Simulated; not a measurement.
Computed with DFT PBE, scalar-relativistic, plane waves, PAW. Several structures of IrBr2F from a search were relaxed, and the powder pattern of one of them was computed from 10° to 70° in 2θ (λ = 1.5406 Å).

Cu Kα1 powder pattern (kinematic, no thermal factors).
```
2θ (°)  relative intensity
 11.79                 100
 21.04                  36
 23.71                  21
 24.64                  42
 27.40                   2
 29.53                   3
 34.46                   1
 35.13                  53
 35.90                   5
 37.18                  26
 40.13                  36
 41.30                  13
 42.82                  18
 46.53                   2
 50.53                  19
 51.10                   7
 51.91                   9
 52.08                  10
 54.38                  30
 55.16                   7
 55.31                   3
 56.54                   8
 57.00                   8
 63.53                   4
 64.23                  10
 64.73                   2
 66.41                   8
 67.24                   3
 67.58                   1
```

Question: Which structure gives it?
1.

```
Ir Br F
1.0
     5.10493    0.00000    0.00000
     0.00000    5.10493    0.00000
     0.00000    0.00000    7.49941
Ir Br F
2 4 2
Cartesian
  0.0000 2.5525 6.9875
  2.5525 0.0000 0.5119
  0.0000 0.0000 0.0000
  2.5525 2.5525 0.0000
  0.0000 2.5525 4.6257
  2.5525 0.0000 2.8737
  0.0000 2.5525 1.4953
  2.5525 0.0000 6.0041
```

2.

```
Ir Br F
1.0
     5.09131    0.00000    0.00000
     0.00000    5.09131    0.00000
     0.00000    0.00000    4.09032
Ir Br F
1 2 1
Direct
  0.00000 0.00000 0.50000
  0.00000 0.50000 0.50000
  0.50000 0.00000 0.50000
  0.00000 0.00000 0.00000
```

3.

```
Ir Br F
1.0
     4.17389   -1.99283    0.00000
     4.17389    1.99283    0.00000
    -3.28158    0.00000    8.03385
Ir Br F
1 2 1
Cartesian
  0.0000 0.0000 0.0000
  -0.3160 0.0000 2.3418
  5.3822 0.0000 5.6920
  4.1739 0.0000 0.0000
```

Answer: 1. Its strongest line, at 2θ = 11.79°, has d = λ/(2 sin θ) = 7.499 Å and is the (0 0 1) reflection of the conventional P4/nmm cell with a = 5.105 Å, c = 7.499 Å. The others have their strongest lines at 17.4° (P4/mmm); 25.1° (C2/m). In energy it is the lowest of those shown.

These are computed cells and needn't be stable.

Time and hardware: 3 of the runs behind this (PBE cell relaxation; inputs of 4 to 8 atoms) needed 44 s to 2.1 min of wall time each, on one thread of AMD EPYC 9R45 (Zen 5). Launch command: `dft run input.yaml --threads 1 --pin off --max-ram 2560MiB --backend cpu --events-out ev --progress --plain --runs-dir out`. The hosts were shared, so the times are rough. The program was a development build.
